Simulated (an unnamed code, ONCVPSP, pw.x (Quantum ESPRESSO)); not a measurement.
Equation-of-state test of one ONCV potential (La)

```json
{"Element": "La (Z = 57)", "Generator": "ONCVPSP 4.0.1.1 (patched build)", "Type": "optimised norm-conserving Vanderbilt (ONCV)", "Functional": "PBE", "Relativity": "scalar-relativistic", "Frozen core": "[Kr] 4d10", "Valence charge": "11", "Reference configuration": "5s2 5p6 5d1 6s2", "Partial waves": "5s+6s: rc 2.35 bohr, ncon 4, nbas 8, qcut 5.7 1/bohr, 3 projectors, debl 1.4 Ha; 5p: rc 2.05 bohr, ncon 3, nbas 7, qcut 3.2 1/bohr, 2 projectors, debl 1.4 Ha; 5d: rc 2.80 bohr, ncon 4, nbas 7, qcut 3.4 1/bohr, 2 projectors, debl 3.8 Ha; f scattering state at 0.12 Ha: rc 2.50 bohr, ncon 4, nbas 8, qcut 4.6 1/bohr, 2 projectors, debl 2.2 Ha", "Local potential": "polynomial inside 1.30 bohr (lpopt 5, dvloc0 4 Ha)", "Core correction": "Teter function fitted to the true core (icmod 2), fcfact 0.7"}
```

In the f channel the program set the typed energies aside and used -0.160, 2.040 Ha.

Atomic tests: cutoffs needed: 10 Ha and 39 Ha (the cutoffs (Ha) at which the residual kinetic energy of the hardest occupied pseudo-wave falls to 1 and 0.1 mHa per electron) The cutoffs count occupied waves only; projector 2 of the f channel, the hardest unoccupied one, needs 57 Ha at the loose tolerance.; ghost test: no bound ghost flagged; GHOST(+) flagged for s at 75.0 eV, p at 117.8 eV; largest excitation error: +1222 meV (all-electron minus pseudo) for 4f1 5s2 5p6 5d0 6s1, out of 4 test configurations.

Crystal test: sc La in pw.x 7.5, no spin, 10³ k-points, Fermi–Dirac smearing 0.01 Ry, cutoffs 95/380 Ry. The reference is all-electron LAPW (unnamed code) with the same functional, mesh and smearing; V0 and B0 come from Birch–Murnaghan fits to the pressures at five volumes. Errors are pseudo minus all-electron; Δ is the rms difference of the E(V) curves that follow from these fits, minima aligned, over ±6 % about the mean V0. Mesh and smearing are coarse, so the numbers serve the comparison and aren't converged zero-temperature values; the lattice is a test structure that the element need not adopt.

All-electron: a0 = 3.331 Å (V0 = 36.94 Å³/atom), B0 = 22.3 GPa.

Question: How far does the potential miss the all-electron equation of state?

Answer: mean pressure error (GPa): -0.25; a0 (Å): 3.318; a0 error (%): -0.39; B0 error (%): -2.8; Δ (meV/atom): 2.1.

| V (Å³/atom) | P all-electron (GPa) | P pseudo (GPa) |
| --- | --- | --- |
| 35.159 | 1.20 | 0.87 |
| 36.084 | 0.55 | 0.26 |
| 37.009 | -0.04 | -0.29 |
| 37.934 | -0.56 | -0.78 |
| 38.859 | -1.03 | -1.21 |

Question: At the middle volume, how do free energy and pressure move when the wave cutoff is lowered (ecutrho kept at four times it)?

Answer:

```
cutoff (Ry)  shift of F (meV/atom)  shift of P (GPa)
         43                 +114.8             +0.06
         57                  +71.4             +0.12
         76                  +25.5             -0.71
```

The run at the middle volume (56 k-points, 9 iterations) took about 74 s on one core of a shared host (Neoverse-N1, 64 threads, 124 GiB, load 50).
